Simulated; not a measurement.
The numbers come from plane-wave PAW DFT: PBE, no spin polarisation, 420 eV, 5×5×3 Γ-centred k points, fermi-dirac occupations (width 0.06 eV). Nothing was relaxed.

Computed maps in the lattice plane spanned by a (left to right, 5.82 Å, 18 points from zero) and b (bottom to top, 5.82 Å, 18 points from zero), 120° apart, at height 0.250 along c. The fields are smooth PAW ones with compensation charges, not the true ones near nuclei.

Valence density. Digits on a logarithmic scale: 0 up to 0.03 e/Å³, each further digit a factor of 1.6, 9 from 1.3 e/Å³ up:
```
998422344443224899
985334556554335899
643345677654334688
323467777764323454
224577557754222222
235675057653210001
245775577542100001
346777776432100012
345677654321000012
345565543210000012
234444322100000012
223332211000000011
223322100000000001
345432000000000002
688642000000000024
999852001111100258
999842112222112489
999632223332223699
```

ELF. Ten even steps from '0' (0.00) to '9' (0.88):
```
899203788887302998
993027999997203999
820279999997202899
102799868997201454
037996006997300000
379980008997300000
689960069986300003
789986899874100014
789999998751000015
789999987510000015
677777764100000014
332223331000000013
000000000000000000
123210000000000000
899840000000000004
999950001111100059
889940034554300499
589810367776301898
```

The cell is K3P. Which atoms lie within 0.2 Å of this plane, and where (fractions of a and b)?

P at (0.33, 0.67), K at (0.00, 0.00). The whole cell:
```
CELL_PARAMETERS angstrom
5.81502 0.00000 0.00000
-2.90751 5.03596 0.00000
0.00000 0.00000 10.27204
ATOMIC_POSITIONS crystal
P 0.33330 0.66670 0.25000
P 0.66660 0.33330 0.75000
K 0.00000 0.00000 0.25000
K 0.00000 0.00000 0.75000
K 0.33330 0.66670 0.58300
K 0.66660 0.33330 0.08300
K 0.33330 0.66670 0.91700
K 0.66670 0.33340 0.41700
```

Origin: a known structure type with other elements, at an estimated volume, so it need not be a known compound.

Cost: the run behind this (8 atoms in its input) took 58 s of wall time on one thread (processor not recorded). The program was a development build.
